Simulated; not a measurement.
Computed properties of HfGe₃O₈ (monoclinic HfO2 sites, P2)

All numbers come from an electronic-structure code. The cell comes from a prototype generator: it can be a known phase or a hypothetical one. No magnetic order is allowed.

The cell is HfGe₃O₈ on the sites of monoclinic HfO2 (relaxed group P2); cell and atoms were relaxed with r2SCAN. The symmetry is P2 (No. 3, monoclinic); conventional cell a = 4.530 Å, b = 5.354 Å, c = 4.890 Å, β = 92.8°, 9.87 Å³ an atom. Hf has 6 O at 2.01–2.18 Å; Ge has 6 O at 1.83–1.98 Å; Ge has 6 O at 1.90–1.97 Å; Ge has 6 O at 1.83–1.99 Å; O has 2 Ge at 1.83–1.91 Å and 1 Hf at 2.01 Å; O has 2 Ge at 1.87–1.97 Å and 1 Hf at 2.04 Å; O has 3 Ge at 1.91–1.99 Å; O has 2 Ge at 1.83–1.90 Å and 1 Hf at 2.18 Å.

```cif
data_structure
_symmetry_space_group_name_H-M 'P2'
_symmetry_Int_Tables_number 3
_cell_length_a 4.5301
_cell_length_b 5.3543
_cell_length_c 4.8904
_cell_angle_alpha 90.000
_cell_angle_beta 92.804
_cell_angle_gamma 90.000
_cell_volume 118.48
loop_
_atom_site_label
_atom_site_type_symbol
_atom_site_symmetry_multiplicity
_atom_site_Wyckoff_symbol
_atom_site_fract_x
_atom_site_fract_y
_atom_site_fract_z
_atom_site_occupancy
Hf1 Hf 1 b 0.00000 0.30670 0.50000 1
Ge1 Ge 1 c 0.50000 0.15841 0.00000 1
Ge2 Ge 1 a 0.00000 0.66986 0.00000 1
Ge3 Ge 1 d 0.50000 0.83226 0.50000 1
O1 O 2 e 0.30253 0.10304 0.31201 1
O2 O 2 e 0.76445 0.39688 0.14818 1
O3 O 2 e 0.74762 0.89573 0.18233 1
O4 O 2 e 0.23371 0.62075 0.32816 1
```

Gaps on the r2SCAN cell, each the least over its mesh and the special points:
```
  level  k mesh  gap (eV)      kind                  edges  least direct gap (eV)
PBE+SOC   6×6×6      2.77  indirect  (0.083, 0.229, 0) → Γ                   2.78
 r2SCAN   6×6×6      3.44  indirect  (0.083, 0.229, 0) → Γ                   3.45
  HSE06   4×4×4      4.59  indirect  (0.083, 0.229, 0) → Γ                   4.59
   PBE0   4×4×4      5.32  indirect  (0.083, 0.229, 0) → Γ                   5.32
```
Wave cutoffs: 420 eV, 500 eV (r2SCAN).
Points off the special ones are mesh points or PBE's searched band edges, reused at the other levels. PBE's own run along the path (2.78 eV) came before the search for the edges and missed one, so it isn't listed.

HSE06 gives an indirect gap of 4.589 eV, from k = (0.083, 0.229, 0) to Γ; the least direct gap is 4.591 eV at Γ. Least and direct gap differ so little that the kind isn't settled.

Direct and least gap lie within 0.04 eV at some levels, so the kind of gap isn't settled.

Only the levels marked +SOC include spin-orbit coupling.

Coordinates of k points refer to the reciprocal vectors of the primitive cell of the runs.

The meshes of the hybrids are coarse, so their gaps aren't converged to the digits shown.

Time and hardware: 7 timed runs behind this (inputs of 12 atoms) took 13 s to 2.7 min of wall time each (median 28 s), on one NVIDIA H100 GPU, with 2 threads of AMD EPYC 7R13 (Zen 3). For example: r2SCAN single point, 13 s; PBE band structure, 19 s; r2SCAN relaxation, 28 s; HSE06 single point, 1.8 min; PBE relaxation, 2.4 min; PBE0 single point, 2.7 min. The times give a sense of scale, and aren't a controlled comparison. The hosts were shared with other jobs. The program was a development build.
